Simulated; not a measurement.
input.yaml

```yaml
crystal:
  lattice:
    - [-3.1165596175, 3.15404589, 1.6599766208]
    - [3.15404589, -3.1165596175, 1.6599766208]
    - [3.0891481228, 3.0891481228, -1.5913204439]
  atoms:
    - { symbol: Bi, position: [0.000428642, 0.999571358, 1.0] }
    - { symbol: Bi, position: [0.749571358, 0.250428642, 0.5] }
hamiltonian:
  xc: pbesol
  pseudopotentials:
    kind: paw
    paw:
      Bi: "pseudopotentials/Bi.paw"
basis:
  ecutwfc: 420
  fft_grid_basis: typed
kpoints:
  mp_grid: { grid: [17, 17, 12], shift: [0, 0, 0] }
magnetization:
  spin_polarized: false
scf:
  occupations: { method: fermi_dirac, width: 0.1 }
output:
  write_density: true
  write_potential: true
  elf: true
  volumetric_format: npy
```

Output

```
Warning: the record states the generating functional pbe (its physics header spells it `PBE`), which answers neither for hamiltonian.xc's functional nor for the pbesol family's — results may be inconsistent (PPs are generated against a specific XC)
Engine: dft, aarch64-unknown-linux-gnu
Pseudopotentials: kind: paw
Pseudopotential: Bi, paw, valence charge 15, recommended cutoff 420 eV (normal) 
Functional definition: PBEsol
  exchange = pbesol_x
  correlation = pbesol_c
Crystal: 2 atoms, lattice volume = 64.684 Å³
Basis set: ecut = 420 eV, 1263 PW (Γ)
Bands: 19, of which v1, the nominal top of the filled ones, is band 15 counted from 1 (14 counted from 0)
Symmetry: 4 space group operations
Space group: C2/c (ITA 15), of the structure as read, at distance tolerance 4.0e-5 Å
k-points: 927 of 3468
Non-local potential: Bi, projectors of the file, l = 0: 2, l = 1: 2, l = 2: 2, l = 3: 2
PAW form: soft (Blöchl's): semilocal exchange-correlation on the pseudo side does not see the compensation charge
PAW frozen core: Bi, regenerated for the run's functional, and the local potential with it (the file was generated under x = pbe(κ = 0.804, μ = 0.2195149727645171), c = pbe(β = 0.06672455060314922))
PAW one-centre angular grid: Bi, 590 points (default); XC on 64 Gauss nodes
Initial density: superposition of atomic densities (neutral atoms: chi_scale 0, normalization atom), corrected by the library's trained network
Initial wavefunctions: pseudopotential atomic-orbital guess
Functional: x = pbesol(κ = 0.804, μ = 0.12345679012345678), c = pbesol(β = 0.046)
SCF iter   1: F=—  HF=-24483.980593 eV  |F-HF|=—  |Δ(HF+E_count)|=         —  Δρ=1.59e-3  dr2=1.56e-3  ethr=1.77e-3  ⟨swp⟩=5.9  Hψ=83086  notcnv=0
SCF iter   2: F=—  HF=-24483.979155 eV  |F-HF|=—  |Δ(HF+E_count)|=   1.44e-3  Δρ=1.07e-3  dr2=7.56e-4  ethr=5.18e-6  ⟨swp⟩=2.4  Hψ=37481  notcnv=0
SCF iter   3: F=—  HF=-24483.979003 eV  |F-HF|=—  |Δ(HF+E_count)|=   1.52e-4  Δρ=5.64e-4  dr2=1.28e-4  ethr=2.52e-6  ⟨swp⟩=2.0  Hψ=31581  notcnv=0
SCF iter   4: F=—  HF=-24483.978945 eV  |F-HF|=—  |Δ(HF+E_count)|=   5.84e-5  Δρ=2.13e-4  dr2=2.09e-5  ethr=4.26e-7  ⟨swp⟩=2.0  Hψ=29157  notcnv=0
SCF iter   5: F=—  HF=-24483.978937 eV  |F-HF|=—  |Δ(HF+E_count)|=   7.48e-6  Δρ=4.53e-5  dr2=1.14e-6  ethr=6.98e-8  ⟨swp⟩=2.0  Hψ=28706  notcnv=0
SCF iter   6: F=-24483.978937 eV  HF=-24483.978937 eV  |F-HF|=8.18e-9  |Δ(HF+E_count)|=   2.51e-7  Δρ=7.55e-6  dr2=3.43e-8  ethr=3.33e-10  ⟨swp⟩=2.6  Hψ=63569  notcnv=0
the search or the solves at the SCF's close seem to have found levels that the self-consistency loop had missed (the run counts 1). By its estimate they hold under 1e-12 electrons; where the run keeps them, the occupations were computed again with them
SCF 1 converged in 6 iterations: F = -24483.978937 eV  dr2 = 3.43e-8
SCF converged after 6 iterations
Free energy (F): -24483.978937 eV
Harris-Foulkes:  -24483.978937 eV  (|F-HF|=8.18e-9)
Internal energy: -24483.944434 eV  (E = F + TS)
E sigma→0 (E₀):  -24483.961686 eV
Entropy (-TS):   -0.034503 eV (-17.251 meV/atom)
Fermi energy:    10.892440 eV
--- Per-component energies (eV) ---
  E_band       = -185.803335
  E_kinetic    = 605.525526
  E_local      = -2922.403998  (includes V_loc(G=0)·N_el)
  E_nonlocal   = 1123.369204
  E_hartree    = 935.310607
  E_xc         = -300.832229
  E_vxc        = -288.662666  (∫ρ·V_xc dr)
  E_paw        = -21018.849690  (= ΣΔE_a)
  E_vpaw       = -574.259588  (= ΣTr[D̂ρ^β])
  E_aug_tail   = -0.000918  (compensation charges beyond the density's cutoff)
  E_ewald      = -2906.242441
  E_core_change = 0.179504  (= ΣΔE_core)
  E_smearing   = -0.034503  (= −TS)
  E_closure    = -0.000000  (closes the sum)
  Σ components = -24483.978937   (vs F -24483.978937, Δ=0.00e0)
--- Band table (eV; the first three rows and the last of 927) ---
  k-point 0: bands = ["-12.0868", "-12.0337", "-11.9819", "-11.9700", "-11.8372", "-11.8363", "-11.8286", "-11.8278", "-11.7706", "-11.6705", "-2.5408", "1.8316", "7.7274", "7.8343", "13.5589", "14.4634", "14.5006", "15.3147", "15.3678"]
  k-point 1: bands = ["-12.0817", "-12.0341", "-11.9845", "-11.9664", "-11.8392", "-11.8356", "-11.8271", "-11.8257", "-11.7733", "-11.6755", "-2.4917", "1.7025", "7.7936", "7.9022", "13.7769", "14.0577", "14.1316", "15.3245", "15.3653"]
  k-point 2: bands = ["-12.0670", "-12.0349", "-11.9914", "-11.9556", "-11.8468", "-11.8313", "-11.8244", "-11.8199", "-11.7811", "-11.6895", "-2.3448", "1.3489", "7.9911", "8.0966", "13.2111", "13.3649", "14.4076", "15.2140", "15.3312"]
  k-point 926: bands = ["-12.0411", "-12.0411", "-11.8634", "-11.8634", "-11.8570", "-11.8570", "-11.8338", "-11.8338", "-11.8249", "-11.8249", "-0.3563", "-0.3563", "5.6627", "5.6627", "14.3161", "14.3161", "16.6396", "16.6396", "20.9071"]
```

The run behind this (2 atoms in its input) took 26 s on 2 threads (processor not recorded). The program was a development build.
